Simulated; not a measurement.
**YbSe: computed DOS**

```
CELL_PARAMETERS angstrom
0.00000 2.92673 2.92673
2.92673 0.00000 2.92673
2.92673 2.92673 0.00000
ATOMIC_POSITIONS crystal
Yb 0.00000 0.00000 0.00000
Se 0.50000 0.50000 0.50000
```

The structure comes from a relaxation in the same program, started in the rocksalt type, and has space group Fm-3m. Whether it is a known phase or the ground state wasn't checked.

Where the f shell is localised, expect the real compound to differ from this run without U.

No spin–orbit coupling, which matters for the heavy atoms here.

Theory: DFT, PBE, all-electron LAPW, scalar-relativistic.

Settings: a Γ-centred 13×13×13 k mesh, Fermi–Dirac smearing of 0.08 eV, basis error target 0.25 meV/atom, no spin polarisation.

**Question.** Which of the resolved shells contributes most within 0.3 eV of the Fermi level?

**Answer.** Yb 4f, with 63 % of all states there; Yb 5d follows with 29 %.

**Question.** Where is the centre of the filled Yb 4f states between -14 eV and the top of the filled states?

**Answer.** -0.45 eV from the Fermi level.

**Question.** Tabulate the density of states.

**Answer.** States per eV and cell, averaged over 0.4 eV, from -6.2 to 2.0 eV, with energies (bin centres) from the Fermi level; empty bins are left out. The partial columns, the largest 4 alone, are projections on Löwdin-orthogonalised atomic shells (those that the program's projection atoms carry: the occupied ones and, for some elements, an empty d or f shell; other empty shells have no column), summed over atoms of an element. Weights on diffuse s and p shells depend on that basis and aren't pure angular character.
```json
{"E (eV)": "-6.1", "total": "0.09", "Yb 4f": "0.00", "Se 4p": "0.05", "Yb 5d": "0.03", "Yb 6s": "0.01"}
{"E (eV)": "-5.7", "total": "0.71", "Yb 4f": "0.00", "Se 4p": "0.40", "Yb 5d": "0.20", "Yb 6s": "0.08"}
{"E (eV)": "-5.3", "total": "1.70", "Yb 4f": "0.01", "Se 4p": "1.06", "Yb 5d": "0.37", "Yb 6s": "0.21"}
{"E (eV)": "-4.9", "total": "1.79", "Yb 4f": "0.01", "Se 4p": "1.29", "Yb 5d": "0.25", "Yb 6s": "0.18"}
{"E (eV)": "-4.5", "total": "0.66", "Yb 4f": "0.01", "Se 4p": "0.49", "Yb 5d": "0.10", "Yb 6s": "0.04"}
{"E (eV)": "-4.1", "total": "2.24", "Yb 4f": "0.02", "Se 4p": "1.72", "Yb 5d": "0.41", "Yb 6s": "0.03"}
{"E (eV)": "-3.7", "total": "4.97", "Yb 4f": "0.07", "Se 4p": "3.78", "Yb 5d": "1.04", "Yb 6s": "0.02"}
{"E (eV)": "-3.3", "total": "2.19", "Yb 4f": "0.08", "Se 4p": "1.77", "Yb 5d": "0.31", "Yb 6s": "0.01"}
{"E (eV)": "-2.9", "total": "0.61", "Yb 4f": "0.04", "Se 4p": "0.50", "Yb 5d": "0.06", "Yb 6s": "0.00"}
{"E (eV)": "-2.5", "total": "0.04", "Yb 4f": "0.00", "Se 4p": "0.03", "Yb 5d": "0.00", "Yb 6s": "0.00"}
{"E (eV)": "-0.5", "total": "34.65", "Yb 4f": "34.05", "Se 4p": "0.10", "Yb 5d": "0.45", "Yb 6s": "0.01"}
{"E (eV)": "-0.1", "total": "0.53", "Yb 4f": "0.40", "Se 4p": "0.03", "Yb 5d": "0.09", "Yb 6s": "0.00"}
{"E (eV)": "0.3", "total": "0.36", "Yb 4f": "0.07", "Se 4p": "0.03", "Yb 5d": "0.25", "Yb 6s": "0.00"}
{"E (eV)": "0.7", "total": "0.52", "Yb 4f": "0.05", "Se 4p": "0.05", "Yb 5d": "0.40", "Yb 6s": "0.01"}
{"E (eV)": "1.1", "total": "0.82", "Yb 4f": "0.04", "Se 4p": "0.07", "Yb 5d": "0.59", "Yb 6s": "0.06"}
{"E (eV)": "1.5", "total": "1.14", "Yb 4f": "0.04", "Se 4p": "0.08", "Yb 5d": "0.79", "Yb 6s": "0.14"}
{"E (eV)": "1.9", "total": "1.36", "Yb 4f": "0.03", "Se 4p": "0.10", "Yb 5d": "0.93", "Yb 6s": "0.16"}
```

Time and hardware: the run behind this (2 atoms in its input) took 79 s on one thread of Intel Xeon Platinum 8259CL (Skylake/Cascade Lake), with a peak memory of 0.81 GiB. Command: `dft run input.yaml --threads 1 --pin off --max-ram 2048MiB --backend cpu --events-out ev --progress --plain --runs-dir out`. The host was shared with other jobs. The program was a development build.
